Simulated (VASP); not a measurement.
# A VASP 6.6.1 relaxation on HgS

INCAR

```
ISMEAR = -1
LWAVE = .FALSE.
NBANDS = 16
SIGMA = 0.02
LCHARG = .FALSE.
EDIFFG = -5E-3
GGA = PE
ISIF = 3
PREC = Accurate
LREAL = .FALSE.
EDIFF = 1E-7
NELM = 53
NSW = 40
ENCUT = 600
LASPH = .TRUE.
IBRION = 2
BMIX = 2
```

KPOINTS

```
KPOINTS created by Atomic Simulation Environment
0
Gamma
8 8 8
0 0 0
```

POSCAR

```
Hg S
 1.0000000000000000
     0.0000000000000000    2.6763649079000000    2.6763649079000000
     2.6763649079000000    0.0000000000000000    2.6763649079000000
     2.6763649079000000    2.6763649079000000    0.0000000000000000
 Hg  S
   1   1
Cartesian
  0.0000000000000000  0.0000000000000000  0.0000000000000000
  1.3381824539500000  1.3381824539500000  1.3381824539500000
```

The recommended PBE PAW datasets give the neutral cell 18 valence electrons.

Command

```
mpirun -np 1 vasp_std
```

OSZICAR

```
N       E                     dE             d eps       ncg     rms          rms(c)
DAV:   1     0.127689904901E+03    0.12769E+03   -0.10144E+04   936   0.120E+03
DAV:   2     0.592788324763E+00   -0.12710E+03   -0.11875E+03  1088   0.276E+02
DAV:   3    -0.366314508587E+01   -0.42559E+01   -0.42451E+01  1184   0.521E+01
DAV:   4    -0.368720880880E+01   -0.24064E-01   -0.24061E-01  1112   0.401E+00
DAV:   5    -0.368744729868E+01   -0.23849E-03   -0.23849E-03  1176   0.397E-01    0.204E+01
DAV:   6    -0.327907141970E+01    0.40838E+00   -0.33359E-01  1352   0.890E+00    0.135E+01
DAV:   7    -0.315062504847E+01    0.12845E+00   -0.51031E-01  1272   0.868E+00    0.149E+00
DAV:   8    -0.314553028970E+01    0.50948E-02   -0.11286E-01  1080   0.401E+00    0.686E-01
DAV:   9    -0.314564351661E+01   -0.11323E-03   -0.36226E-03  1112   0.434E-01    0.469E-01
DAV:  10    -0.314567111034E+01   -0.27594E-04   -0.45644E-04  1080   0.309E-01    0.185E-01
...
       N       E                     dE             d eps       ncg     rms          rms(c)
DAV:   1    -0.455037814111E+01   -0.11077E-02   -0.19892E-02   984   0.157E+00    0.256E-01
DAV:   2    -0.454959564447E+01    0.78250E-03   -0.11619E-03   984   0.475E-01    0.939E-02
DAV:   3    -0.454935329607E+01    0.24235E-03   -0.44895E-04  1184   0.247E-01    0.928E-02
DAV:   4    -0.454932162653E+01    0.31670E-04   -0.49144E-05  1144   0.543E-02    0.204E-02
DAV:   5    -0.454931902719E+01    0.25993E-05   -0.45314E-06  1112   0.240E-02    0.737E-03
DAV:   6    -0.454931961921E+01   -0.59202E-06   -0.12509E-06  1056   0.927E-03    0.314E-03
DAV:   7    -0.454932020560E+01   -0.58639E-06   -0.32674E-07  1024   0.415E-03    0.119E-03
DAV:   8    -0.454932027802E+01   -0.72417E-07   -0.14452E-07  1032   0.217E-03
  18 F= -.45493203E+01 E0= -.45492422E+01  d E =-.213504E-03
```

Standard output (part)

```
POSCAR found type information on POSCAR HgS
 POSCAR found :  2 types and       2 ions
 LDA part: xc-table for (Slater+PW92), standard interpolation
 POSCAR, INCAR and KPOINTS ok, starting setup
 WAVECAR not read
 entering main loop
 curvature:   0.00 expect dE= 0.000E+00 dE for cont linesearch  0.000E+00
 search vector abs. value=  0.667E+01
 bond charge predicted
 trial-energy change:   -0.895077  1 .order   -2.250753   -6.669522    2.168015
 bond charge predicted
 curvature:  -0.05 expect dE=-0.118E-05 dE for cont linesearch -0.118E-05
 ZBRENT: interpolating
 opt :   0.5147  next Energy=    -4.549314 (dE=-0.140E+01)
 bond charge predicted
 curvature:  -0.26 expect dE=-0.151E-03 dE for cont linesearch -0.151E-03
 ZBRENT: accuracy reached
 trial: gam=-0.00922 g(F)=  0.455E-46 g(S)=  0.578E-03 ort = 0.621E-01 (trialstep = 0.903E+00)
 search vector abs. value=  0.502E-07
 bond charge predicted
 ZBRENT: can't locate minimum, use default step
 bond charge predicted
 curvature:  -0.03 expect dE=-0.136E-04 dE for cont linesearch -0.136E-04
 trial: gam=-0.03695 g(F)=  0.369E-46 g(S)=  0.534E-03 ort = 0.517E-05 (trialstep = 0.136E-03)
 search vector abs. value=  0.534E-03
 bond charge predicted
 ZBRENT: can't locate minimum, use default step
 bond charge predicted
 curvature:  -0.00 expect dE=-0.223E-06 dE for cont linesearch -0.223E-06
 ZBRENT: increasing intervall
 opt :   0.0014  next Energy=    -4.549108 (dE=-0.753E-06)
 bond charge predicted
...
```

From OUTCAR

```
k-points           NKPTS =     29   k-points in BZ     NKDIM =     29   number of bands    NBANDS=     16

   NELECT =      18.0000    total number of electrons

   dimension x,y,z NGX =    30 NGY =   30 NGZ =   30
   dimension x,y,z NGXF=    60 NGYF=   60 NGZF=   60

  energy-cutoff  :      600.00
  volume of cell :       54.04
      direct lattice vectors                 reciprocal lattice vectors
     0.000000000  3.000728926  3.000728926    -0.166626181  0.166626181  0.166626181
     3.000728926 -0.000000000  3.000728926     0.166626181 -0.166626181  0.166626181
     3.000728926  3.000728926 -0.000000000     0.166626181  0.166626181 -0.166626181

 k-points in reciprocal lattice and weights: KPOINTS created by Atomic Simulation Env
   0.00000000  0.00000000  0.00000000       0.002
   0.12500000  0.00000000  0.00000000       0.016
   0.25000000  0.00000000  0.00000000       0.016
   0.37500000  0.00000000  0.00000000       0.016
   0.50000000  0.00000000  0.00000000       0.008
   0.12500000  0.12500000  0.00000000       0.012
   0.25000000  0.12500000  0.00000000       0.047
   0.37500000  0.12500000  0.00000000       0.047
   ...

 E-fermi :   1.3999

 k-point     1 :       0.0000    0.0000    0.0000
  band No.  band energies     occupation
      1     -11.3475      2.00000
      2      -5.2642      2.00000
      3      -5.2642      2.00000
      4      -5.2642      2.00000
      5      -4.5010      2.00000
      6      -4.5010      2.00000
      7       0.8409      2.00000
      8       1.3857      1.34105
      9       1.3857      1.34105
     10       1.3857      1.34104
     11       7.5167      0.00000
     12       7.5167      0.00000
     13       7.5167      0.00000
     14      11.0924      0.00000
     15      12.8913      0.00000
     16      12.8913      0.00000

 k-point     2 :       0.1250    0.0000    0.0000
  band No.  band energies     occupation
      1     -11.2831      2.00000
      2      -5.2337      2.00000
      3      -5.2325      2.00000
      4      -5.2325      2.00000
      5      -4.5029      2.00000
      6      -4.5029      2.00000
      7      -0.1040      2.00000
      8       1.2549      1.99858
      9       1.2549      1.99858
     10       2.1219      0.00000
     11       7.1161      0.00000
     12       7.7039      0.00000
     13       7.7039      0.00000
     14      12.0107      0.00000
     15      12.3100      0.00000
     16      12.3100      0.00000

 k-point     3 :       0.2500    0.0000    0.0000
  band No.  band energies     occupation
      1     -11.1239      2.00000
      2      -5.1622      2.00000
      3      -5.1622      2.00000
      4      -5.0833      2.00000
      5      -4.4953      2.00000
      6      -4.4953      2.00000
      7      -1.4198      2.00000
      8       0.9529      2.00000
      9       0.9529      2.00000
     10       2.7308      0.00000
     11       7.0244      0.00000
     12       8.0451      0.00000
     13       8.0451      0.00000
     14      12.0103      0.00000
     15      12.0225      0.00000
     16      12.0225      0.00000

 ...

  Total       -0.0017653     -0.0017653     -0.0017653     -0.0000000     -0.0000000     -0.0000000
  in kB       -0.0523377     -0.0523377     -0.0523377     -0.0000000     -0.0000000     -0.0000000
  external PRESSURE =      -0.0523377 kB  Pullay stress =       0.0000000 kB

 POSITION                                       TOTAL-FORCE (eV/Angst)
 -----------------------------------------------------------------------------------
      0.00000      0.00000      0.00000        -0.000000     -0.000000     -0.000000
      1.50036      1.50036      1.50036         0.000000      0.000000      0.000000
 -----------------------------------------------------------------------------------
    total drift:                                0.000000      0.000000      0.000000

  FREE ENERGIE OF THE ION-ELECTRON SYSTEM (eV)
  ---------------------------------------------------
  free  energy   TOTEN  =        -4.5493202780 eV

  energy  without entropy=       -4.5491642037  energy(sigma->0) =       -4.54924224
```

```csv
ionic step,ΔE (meV/atom),volume (Å³),largest force (eV/Å),pressure (GPa),electronic steps
1,0.0,38.34,0.000,40.12,17
2,-447.5,71.62,0.000,-6.98,16
3,-701.8,54.10,0.000,-0.06,13
4,-701.6,53.75,0.000,0.27,9
5,-701.6,53.75,0.000,0.27,3
6,-701.7,53.76,0.000,0.26,6
7,-701.7,53.76,0.000,0.26,2
12,-701.7,53.76,0.000,0.26,3
13,-701.7,53.77,0.000,0.25,5
14,-701.7,53.78,0.000,0.24,6
15,-701.7,53.80,0.000,0.22,6
16,-701.7,53.83,0.000,0.19,6
17,-701.7,53.90,0.000,0.12,6
18,-701.8,54.04,0.000,-0.01,8
```

It converged. Results: relaxed cell vector lengths 4.244, 4.244, 4.244 Å; relaxed cell volume 54.04 Å³.

 The volume moved far on the plane waves of the start cell, so a restart from CONTCAR is due.

On sound settings the PBE relaxation ends at 54.04 Å³.

The run took about 81 s on one core of a shared host (Intel Xeon 6975P-C) and held 0.18 GiB at most.
